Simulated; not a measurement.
O started in the widest void in corundum Al2O3, 121 atoms, charge 0

All numbers come from an electronic-structure code (PAW, plane waves, no spin–orbit coupling) at the single k point (¼, ¼, ¼) without its symmetry partners. The atoms were relaxed with PBEsol in a fixed cell; other functionals are single points on those atoms unless said otherwise. The valence top and gap of the host come from its small cell on a dense mesh, with the band extrema sought between the mesh points, lined up by the mean potential, PBEsol gap 6.03 eV, HSE06 gap 7.99 eV, r²SCAN gap 7.03 eV.

Cell: a = 9.548 Å, b = 9.548 Å, c = 13.014 Å, α = 90.00°, β = 90.00°, γ = 120.00°.

Nearest atoms after relaxation, from the placed atom (for vacancies from the middle of the vacant sites): O at 1.43 Å, Al at 1.74 Å, Al at 1.93 Å, O at 2.21 Å, O at 2.33 Å, O at 2.52 Å, Al at 2.60 Å, O at 2.61 Å.

Chemical potentials μ are those of reference phases of the elements at zero temperature by the same functional (the usual solids, diamond for C, grey Sn, and the molecules H2, N2, O2, F2, Cl2, Br2 and S8).

```csv
functional,E(defect) − E(host) − Σ nμ + q·E_VBM (eV),monopole (eV),alignment (eV),formation energy at E_F = VBM (eV),moment (μB),"wall time, shared host"
PBEsol,3.78,0.00,0.00,3.78,0 (no spin),21 s on NVIDIA GB200 (relaxation)
HSE06,4.11,0.00,0.00,4.11,0 (no spin),22 s on NVIDIA GB200
r²SCAN,4.06,0.00,0.00,4.06,0 (no spin),4.1 s on NVIDIA GB200
```

HSE06 one-electron levels near the gap (the ten most localised at most), from the host's valence top:

| level (eV) | spin | filling | atoms sharing it | element of the atom with most weight |
| --- | --- | --- | --- | --- |
| -0.25 | both | 2.00 | 58.5 | spread |
| -0.23 | both | 2.00 | 64.4 | spread |
| -0.21 | both | 2.00 | 62.8 | spread |
| -0.20 | both | 2.00 | 54.9 | spread |
| -0.15 | both | 2.00 | 67.7 | spread |
| -0.14 | both | 2.00 | 56.9 | spread |
| -0.10 | both | 2.00 | 37.3 | spread |
| -0.05 | both | 2.00 | 73.5 | spread |
| 0.25 | both | 2.00 | 8.0 | O |
| 0.56 | both | 2.00 | 4.8 | O |

r²SCAN one-electron levels near the gap (the ten most localised at most), from the host's valence top:

```csv
level (eV),spin,filling,atoms sharing it,element of the atom with most weight
-0.29,both,2.00,57.2,spread
-0.27,both,2.00,57.4,spread
-0.22,both,2.00,58.9,spread
-0.19,both,2.00,60.9,spread
-0.17,both,2.00,54.3,spread
-0.11,both,2.00,56.4,spread
-0.07,both,2.00,31.5,O
0.34,both,2.00,7.2,O
0.72,both,2.00,4.1,O
7.01,both,0.00,2.9,O
```

All elements are taken at their own reference at once; growth conditions shift these energies, within the limits that competing phases set.

One k point and a cell of this size can leave errors of several tenths of an eV in such numbers.
